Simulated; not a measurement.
Level of theory: DFT PBE, scalar-relativistic, plane waves, PAW. All cells share a 420 eV cutoff and Γ-centred k meshes spaced at most about 0.3 Å⁻¹ (about 0.25 or finer for metals, 2π included). No spin polarisation.

Each guess is relaxed in cell and atoms at zero pressure, on a coarse mesh first where it starts far from rest and then on a converged one. The steps can't lower the symmetry of the start, but it can rise. Energies are static (0 K, no zero-point motion).

Two unrelaxed guesses for MgCd2TeSe2:

A.

```yaml
crystal:
  lattice:
    - [4.77720, 0.00000, 0.00000]
    - [0.00000, 4.77720, 0.00000]
    - [0.00000, 0.00000, 6.14727]
  atoms:
    - { symbol: Mg, position: [0.00000, 0.00000, 0.50000] }
    - { symbol: Cd, position: [0.50000, 0.50000, 0.72238] }
    - { symbol: Cd, position: [0.50000, 0.50000, 0.27762] }
    - { symbol: Te, position: [0.00000, 0.00000, 0.00000] }
    - { symbol: Se, position: [0.50000, 0.00000, 0.00000] }
    - { symbol: Se, position: [0.00000, 0.50000, 0.00000] }
```

B.

```yaml
crystal:
  lattice:
    - [4.61912, 0.00000, 0.00000]
    - [0.00000, 4.61912, 0.00000]
    - [0.00000, 0.00000, 8.98563]
  atoms:
    - { symbol: Mg, position: [0.50000, 0.50000, 0.50000] }
    - { symbol: Cd, position: [0.00000, 0.00000, 0.23770] }
    - { symbol: Cd, position: [0.00000, 0.00000, 0.76230] }
    - { symbol: Te, position: [0.00000, 0.00000, 0.00000] }
    - { symbol: Se, position: [0.50000, 0.50000, 0.00000] }
    - { symbol: Se, position: [0.00000, 0.00000, 0.50000] }
```

Question: Do they relax into the same structure? If not, which is lower?

Answer: No. B ends lower, by 48 meV/atom. A: P4/mmm at 23.4 Å³/atom → P4/mmm at 30.3 Å³/atom; B: P4/mmm at 32.0 Å³/atom → P4/mmm at 32.2 Å³/atom. Counting Se or Te atoms around Cd and Mg (for each partner element, those within 1.25 times its shortest distance or 1.15 times the sum of covalent radii, where it is the nearest in units of that sum or under 1.3; the shortest distance is added where it is long for a bond), the end of A has Mg 2, Cd 4 from 3.2 Å and the end of B has Mg 4, Cd 2. End of A. Conventional cell: a = 5.658 Å, c = 5.672 Å. Mg has 2 Te at 2.84 Å; Cd is surrounded by 1 Cd at 2.75 Å, 1 Cd at 2.92 Å and 4 Se at 3.18 Å; Te is surrounded by 4 Se at 2.83 Å and 2 Mg at 2.84 Å; Se is surrounded by 2 Te at 2.83 Å and 4 Cd at 3.18 Å. End of B. Conventional cell: a = 3.962 Å, c = 12.293 Å. Mg is surrounded by 4 Se at 2.80 Å; Cd has 1 Te at 3.04 Å and 1 Se at 3.10 Å; Te is surrounded by 4 Se at 2.80 Å and 2 Cd at 3.04 Å; Se on its first site is surrounded by 4 Te at 2.80 Å; 1 more site not described.

Ends held by symmetry can be saddle points. Neither end is the lowest form computed: that has space group P-3m1 (No. 164) and lies 0.58 eV/atom below the better end. These runs have no spin–orbit coupling, which can matter for Te. Some structure types and database cells were kept out of the candidates from the start, so a known form may be missing.
